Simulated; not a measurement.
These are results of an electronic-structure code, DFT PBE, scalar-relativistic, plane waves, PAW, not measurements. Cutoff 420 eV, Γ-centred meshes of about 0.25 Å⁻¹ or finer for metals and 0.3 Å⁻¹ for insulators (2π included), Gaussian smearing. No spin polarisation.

Temperature and zero-point effects are left out.

Two forms of Al₅As were relaxed alike.

A.

```
Al As
1.0
     4.73593    0.00000    0.00000
     0.00000    1.44709    7.50659
     0.00000   -1.44709    7.50659
Al As
5 1
Direct
  0.00000 0.00357 0.00357
  0.00000 0.66866 0.66866
  0.00000 0.33647 0.33647
  0.50000 0.55276 0.55276
  0.50000 0.88948 0.88948
  0.50000 0.21574 0.21574
```

B.

```
Al As
1.0
     2.89177    0.00000    0.00000
    -1.44588    2.50434    0.00000
     0.00000    0.00000   14.07995
Al As
5 1
Direct
  0.33333 0.66667 0.17454
  0.66667 0.33333 0.33721
  0.66667 0.33333 0.82546
  0.33333 0.66667 0.66279
  0.00000 0.00000 0.50000
  0.00000 0.00000 0.00000
```

Question: Which would you expect to be lower, and how large is the difference?

Answer: B is lower, by 8 meV/atom. A has Al and As ordered on hcp sites, space group Amm2 (No. 38), 17.1 Å³/atom and no gap on its mesh; B has Al and As ordered on fcc sites, space group P-3m1 (No. 164), 17.0 Å³/atom and no gap. Counting Al atoms around As (those within 1.25 times the shortest such distance or 1.15 times the sum of covalent radii; the shortest distance is added where it is long for a bond), A has As 10 from 2.8 Å and B has As 6 from 3.0 Å. Even the lower one lies +0.08 eV/atom against the reference forms of the elements (uncorrected), so neither is stable at this level. In A, Al on its first site has 12 Al at 2.87–2.92 Å; Al on its second site has 4 As at 2.86 Å and 8 Al at 2.87–2.94 Å; around As lie 10 Al at 2.84–2.98 Å and 2 As at 2.89 Å; 3 more sites not described. In B, around Al on a site of symmetry 3m lie 9 Al at 2.83–2.89 Å and 3 As at 2.97 Å; Al on a second site of symmetry 3m has 12 Al at 2.83–2.89 Å; As is surrounded by 6 As at 2.89 Å and 6 Al at 2.97 Å; 1 more site not described. Both come from trial cells of a structure search, whose lowest cell (Pmm2, 19.3 Å³/atom) lies 100 meV/atom below the lower of the two.

For metals, differences of a few meV/atom aren't resolved. Cells relaxed within their symmetry can be saddle points. Some candidate types were left out of the draw beforehand, so a known form may be missing.

Run times: 3 of the runs behind this (PBE cell relaxation; inputs of 6 to 12 atoms) took 2 to 16 min of wall time each, on one thread of Intel Xeon at 2.5 GHz (Skylake/Cascade Lake). Launch command: `dft run input.yaml --threads 1 --pin off --max-ram 2560MiB --backend cpu --events-out ev --progress --plain --runs-dir out`. The hosts were shared with other jobs. The program was a development build.
